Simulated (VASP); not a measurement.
**LuPd3: single point with revPBE**

The system is LuPd3.

```xyz
4
Lattice="4.1160 0.0000 0.0000 0.0000 4.1160 0.0000 0.0000 0.0000 4.1160" Properties=species:S:1:pos:R:3 pbc="T T T"
Pd    0.0000    2.0580    2.0580
Pd    2.0580    0.0000    2.0580
Pd    2.0580    2.0580    0.0000
Lu    0.0000    0.0000    0.0000
```

The cell was built by a generator and needn't be a form met in nature.

```json
{
 "Program": "VASP 6.6.1",
 "Task": "single point",
 "Functional": "revPBE",
 "Potentials or basis": "VASP PAW PBE potentials, release 64 (Pd, Lu)",
 "Cutoff": "520 eV",
 "k mesh": "5 × 5 × 5",
 "Occupations": "fermi-dirac, width 0.1 eV",
 "Spin": "no spin polarisation"
}
```

* Pressure: 0.3 GPa
* Band gap on the k mesh: none (metal or under the smearing width)

Levels at points of the mesh, in eV from the Fermi level:
| k point | band 23 | band 24 | band 25 | band 26 | band 27 | band 28 | band 29 | band 30 | band 31 | band 32 |
| --- | --- | --- | --- | --- | --- | --- | --- | --- | --- | --- |
| (0.00, 0.00, 0.00) | -0.85 | -0.37 | 0.05 | 0.05 | 0.05 | 3.55 | 3.55 | 3.55 | 3.95 | 3.95 |

It took 32 s on 1 thread of Intel(R) Xeon(R) Platinum 8488C (Sapphire Rapids) (shared host), peak memory 0.19 GiB.

Caveat: the PAW data sets were made with another functional, which shifts forces and pressure a little. The run has no spin-orbit coupling, so splittings on Lu are missing.
